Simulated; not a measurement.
Method: DFT PBE, scalar-relativistic, plane waves, PAW. All cells share a 420 eV cutoff and Γ-centred k meshes spaced at most about 0.3 Å⁻¹ (about 0.25 or finer for metals, 2π included). No spin polarisation.

All energies are static (0 K, no zero-point motion).

**Question.** Which of these relaxed structures of Sr₂Ge₂As is the lowest in energy?
A.

Space group P4mm (No. 99). a = 5.092 Å, b = 5.092 Å, c = 6.298 Å, α = 90.00°, β = 90.00°, γ = 90.00°
| atom | site | symmetry | x | y | z |
| --- | --- | --- | --- | --- | --- |
| Sr | 2c | 2mm. | 0.5000 | 0.0000 | 0.0051 |
| Ge | 2c | 2mm. | 0.5000 | 0.0000 | 0.5046 |
| As | 1b | 4mm | 0.5000 | 0.5000 | 0.3256 |

B.

Space group I4/mmm (No. 139). a = 3.876 Å, b = 3.876 Å, c = 19.545 Å, α = 90.00°, β = 90.00°, γ = 90.00°
```
atom  site  symmetry       x       y       z
  Sr    4e       4mm  0.5000  0.5000  0.3407
  Ge    4e       4mm  0.5000  0.5000  0.0628
  As    2a     4/mmm  0.0000  0.0000  0.0000
```

C.

Space group Cmmm (No. 65). a = 4.216 Å, b = 14.250 Å, c = 4.388 Å, α = 90.00°, β = 90.00°, γ = 90.00°
| atom | site | symmetry | x | y | z |
| --- | --- | --- | --- | --- | --- |
| Sr | 4j | m2m | 0.5000 | 0.8800 | 0.5000 |
| Ge | 4i | m2m | 0.5000 | 0.6980 | 0.0000 |
| As | 2a | mmm | 0.0000 | 0.0000 | 0.0000 |

D.

Space group P-3m1 (No. 164). a = 4.281 Å, b = 4.281 Å, c = 9.441 Å, α = 90.00°, β = 90.00°, γ = 120.00°
```csv
atom,site,symmetry,x,y,z
Sr,2d,3m.,0.3333,0.6667,0.1882
Ge,2d,3m.,0.3333,0.6667,0.5514
As,1a,-3m.,0.0000,0.0000,0.0000
```

**Answer.** D. The next of these, C, lies 14 meV/atom higher. Counting As or Ge atoms around Sr (for each partner element, those within 1.25 times its shortest distance or 1.15 times the sum of covalent radii, where it is the nearest in units of that sum or under 1.3): D has Sr 7; C has Sr 10; B has Sr 5; A has Sr 4. C holds Ge–Ge chains (shortest 2.58 Å); B holds Ge–Ge pairs (shortest 2.46 Å) (bonds between like non-metal atoms; other contacts aren't counted). All come from invented guesses.

For metals, differences of a few meV/atom aren't resolved. Cells relaxed within their symmetry can be saddle points. Some types were kept out of the candidates beforehand, so the set may lack a known form.
